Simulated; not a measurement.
# NiF2 (CdI2-type structure)

Computed with an electronic-structure code (plane waves, PAW, 420 eV cutoff): PBE, scalar-relativistic, collinear spin, 12×12×8 k-mesh, Gaussian smearing of 0.05 eV; PAW files: the program's generated set soft_2.

```
Ni F
1.0
     3.10023    0.00000    0.00000
    -1.55011    2.68488    0.00000
     0.00000    0.00000    5.12002
Ni F
1 2
Direct
  0.00000 0.00000 0.00000
  0.33333 0.66667 0.19128
  0.66667 0.33333 0.80872
```

The start was a prototype's sites filled with these elements. The Crystallography Open Database lists the compound in space group P42/mnm, so this is a trial structure.

Magnetic state: ferromagnetic, site spin moments Ni 1.65; F 0.15 μB.

The cell above was scaled in volume, and shape and atoms were relaxed at each volume within its symmetry. Energies are counted from the cell above.

Cell and atoms are those of this level's equilibrium.

```csv
V (Å³/atom),ΔE (meV/atom),P (GPa),gap on the mesh (eV),largest moment (μB)
13.42,0.8,0.39,1.47,1.65
13.64,0.4,0.22,1.47,1.65
13.92,0.1,0.12,1.48,1.65
14.21,0.0,0.01,1.48,1.65
14.49,0.0,-0.05,1.48,1.65
14.77,0.1,-0.08,1.48,1.65
15.20,0.3,-0.14,1.48,1.65
15.63,0.5,-0.14,1.49,1.65
```

Task: Can a bulk modulus be trusted from these points?

Result: No. The energies are smooth (scatter 0.01 meV/atom), but the fit's B0′ of 16.8 is out of the usual range: the curve is too flat or too lopsided over this range, as for soft or weakly bound crystals, and a third-order form can't fix it.

The fit puts its minimum at 14.36 Å³/atom, 1.1 % over the cell above, so zero pressure fixes the volume only loosely here.

Semilocal functionals underestimate band gaps, commonly by a third or more. The run wasn't fully tested for a lower electronic state. Site moments are of spin, integrated over atomic spheres. The moments were started parallel, and the real magnetic order may be another.

Run times: 8 of the runs behind this (inputs of 3 atoms) needed 34 to 60 s of wall time each (median 49 s), on 2 threads of Arm Neoverse V1. Launch command: `dft run input.yaml --threads 2 --pin off --max-ram 2662MiB --backend cpu --events-out ev --progress --plain --runs-dir out`. The hosts were shared, and the program was a development build.
